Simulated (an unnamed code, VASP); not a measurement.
# Cr in VASP and in the unnamed code

```
CELL_PARAMETERS angstrom
4.25273 0.00000 0.00000
-2.12637 3.68297 0.00000
0.00000 0.00000 2.26295
ATOMIC_POSITIONS crystal
Cr 0.00000 0.00000 0.00000
Cr 0.33333 0.66667 0.50000
Cr 0.66667 0.33333 0.50000
```

Alike in both runs: task relaxation of cell and atoms; functional PBE; k mesh 12 × 12 × 18; occupations gaussian, width 0.1 eV; no spin polarisation.

```csv
,VASP,unnamed code
version,VASP 6.6.1,unnamed code
potentials or method,"VASP PAW PBE potentials, release 64 (Cr_pv)","scalar-relativistic, plane waves, PAW"
plane-wave cutoff (eV),600,420
valence electrons in the cell,36,42
```

|  | VASP | unnamed code | unnamed code less VASP |
| --- | --- | --- | --- |
| gap on the k mesh at the Fermi level, each at its own relaxed structure (eV) | none | none | - |
| relaxed volume (Å³/atom) | 11.82 | 11.84 | +0.018 |
| relaxed cell length with the largest relative difference (Å) | 4.232 | 4.234 | +0.0024 |
| energy change over the relaxation (meV/atom) | -2 | -2 | 0.0 |

A gap of «none» marks a metal or a gap that the smearing closes. The two sets of potentials don't hold the same shells in valence.

Caveats: the run has no spin polarisation. Spin polarisation is off, so any magnetic state and its effect on volume and gap are missing.
